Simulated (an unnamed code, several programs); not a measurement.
CuScO₂ as one 4-atom ordering (R-3m) on the rocksalt lattice, relaxed with r2SCAN in the unnamed code (plane waves, PAW): it is trigonal, R-3m (No. 166); conventional cell a = 3.177 Å, c = 14.775 Å, 10.76 Å³ an atom. Cu has 6 O at 2.30 Å; Sc has 6 O at 2.13 Å; O has 3 Sc at 2.13 Å and 3 Cu at 2.30 Å. The cell was then scaled with its shape and fractional coordinates held, which makes it stiffer than a relaxed compression. All values are calculated for a non-magnetic cell, which may be hypothetical.

```tsv
V (Å³/atom)	E (meV/atom)
10.116	24.20
10.439	5.72
10.762	0.00
11.407	19.54
```

Task: Pass a cubic E = c₀ + c₁u + c₂u² + c₃u³, with u = V − 10.681 Å³, through these points.

Result: c₀ = 0.33, c₁ = -8.503, c₂ = 54.651, c₃ = -8.9560 (meV and Å³).

Task: Where is the minimum, and what bulk modulus follows?

Result: dE/du = 0 at u = +0.079, so V₀ = 10.76 Å³. B = V₀ d²E/dV² = 10.76 × (2c₂ + 6c₃u) = 10.76 × 105.038 = 1130 meV/Å³, and 1 meV/Å³ is 0.16022 GPa: 181 GPa. A third-order Birch-Murnaghan fit to all five points gives 10.76 Å³ and 179 GPa.

Task: Predict the energy and the pressure at the withheld volume, 11.085 Å³.

Result: With u = +0.404: E ≈ 5.22 meV and P = −dE/dV ≈ -5.01 GPa. The run gives 5.14 meV and, from its stress, -4.97 GPa.

Cost: 5 of the runs behind this (r2SCAN single point; inputs of 4 atoms) took 4.9 to 6.2 s of wall time each (median 5.2 s), on 2 threads of Arm Neoverse V1. Launch command: `dft run input.yaml --threads 2 --pin off --max-ram 2764MiB --backend cpu --events-out ev --progress --plain --runs-dir out`. The hosts were shared, so the times are rough. The unnamed code was a development build.
